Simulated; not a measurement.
(100) slab cut from the bulk of ZrIr₃, 15 Å of vacuum:

```yaml
crystal:
  lattice:
    - [3.97692, 0.00000, 0.00000]
    - [0.00000, 3.97692, 0.00000]
    - [0.00000, 0.00000, 24.94230]
  atoms:
    - { symbol: Ir, position: [0.50000, 0.00000, 0.30069] }
    - { symbol: Ir, position: [0.00000, 0.50000, 0.30069] }
    - { symbol: Zr, position: [0.00000, 0.00000, 0.38042] }
    - { symbol: Ir, position: [0.50000, 0.50000, 0.38042] }
    - { symbol: Ir, position: [0.50000, 0.00000, 0.46014] }
    - { symbol: Ir, position: [0.00000, 0.50000, 0.46014] }
    - { symbol: Zr, position: [0.00000, 0.00000, 0.53986] }
    - { symbol: Ir, position: [0.50000, 0.50000, 0.53986] }
    - { symbol: Ir, position: [0.50000, 0.00000, 0.61958] }
    - { symbol: Ir, position: [0.00000, 0.50000, 0.61958] }
    - { symbol: Zr, position: [0.00000, 0.00000, 0.69931] }
    - { symbol: Ir, position: [0.50000, 0.50000, 0.69931] }
```

The calculation used an electronic-structure code, DFT PBE, scalar-relativistic, plane waves, PAW. Cutoff 420 eV; k points 9×9×1 on the computed 12-atom cell (Γ-centred); Gaussian smearing, width 0.10 eV; no spin polarisation. The cell repeats along c with a dipole correction in the vacuum.

This base run converges in 9 iterations with a largest force of 0.670 eV/Å and a work function of 4.60 eV on the top face.

Settings are then changed, some of them on purpose to poor values; changes count from the base run, and γ keeps the base's bulk energy.

Task: What does each change do? cutoff 360 eV; k mesh 1×1×1; cutoff 700 eV; occupations fermi-dirac 0.3 eV; occupations cold 0.2 eV; k mesh 13×13×1; no dipole correction, vacuum of 5 Å.

Result: 
```tsv
change	outcome	SCF iterations	ΔE at zero smearing (meV/atom)	Δγ (J/m²)	Δφ top (eV)	largest force (eV/Å)
cutoff 360 eV	converged (cutoff below recommended)	9	+4.3		0.00	0.669
k mesh 1×1×1	converged	26	-16.3	-0.099	+0.62	4.373
cutoff 700 eV	converged	9	-2.3		0.00	0.671
occupations fermi-dirac 0.3 eV	converged	9	-0.1	-0.001	0.00	0.766
occupations cold 0.2 eV	converged	9	-0.8	-0.005	+0.01	0.670
k mesh 13×13×1	converged	9	+0.5	+0.003	-0.01	0.655
no dipole correction, vacuum of 5 Å	converged	9	-8.3	-0.050		0.638
```

Settings at which electrons spill into the vacuum are left out.

Spin-orbit coupling is left out, which matters for the bands of heavy elements. The AuCu3 structure is a prototype's; whether ZrIr3 takes it wasn't checked.

Wall-clock times: PBE cell relaxation (4 atoms), 14 s; PBE single point (8 runs, 12 atoms), 3.1 to 43 s each. They ran on 4 threads of Arm Neoverse V1. Launch command: `dft run input.yaml --threads 4 --pin off --max-ram 10240MiB --backend cpu --events-out ev --progress --plain --runs-dir out`. This isn't a like-for-like benchmark. The hosts were shared, so the times are rough. The program was a development build.
